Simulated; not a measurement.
# YbO

```
Yb O
1.0
     0.00000    2.40932    2.40932
     2.40932    0.00000    2.40932
     2.40932    2.40932    0.00000
Yb O
1 1
Direct
  0.00000 0.00000 0.00000
  0.50000 0.50000 0.50000
```

Atom numbers follow the list: Yb1, O2.

The cell was built from the rocksalt type and relaxed in the same program, and has space group Fm-3m; it needn't be a known or the stable phase.

Semilocal functionals without a Hubbard term describe localised f shells poorly; where the shell is localised, the real material differs.

Spin–orbit coupling is left out, though it moves levels of the heavy atoms by tenths of an eV or more.

All numbers are computed: DFT, PBE, all-electron LAPW, scalar-relativistic; DFT, PBE, PAW with the program's default frozen-core files, scalar-relativistic.

For LAPW: a Γ-centred 15×15×15 k mesh, Fermi–Dirac smearing of 0.05 eV, basis error target 0.25 meV/atom, no spin polarisation. PAW takes a cutoff of 420 eV at this cell. The runs share mesh, smearing and spin set-up. Values come from LAPW unless marked.

- Band gap: none at this level of theory (metallic, semimetallic, or a small gap that the functional closes)
- Density of states at the Fermi level (0.2 eV bin): 0.35 states/eV per cell
- Löwdin charges (with 0.03 e of the cell spilling out of the atomic basis, so their sizes and signs hang on that basis): Yb1 0.51, O2 -0.48 e
- Bader charges (from the PAW run): Yb1 +1.48, O2 -1.48 e
- Volume per atom: 13.99 Å³
- Pressure at this cell: 0.4 kbar

Time and hardware: of two timed runs behind this (inputs of 2 atoms), the shorter took 13 s of wall time and the longer 73 s, on one thread (processor not recorded). The program was a development build.
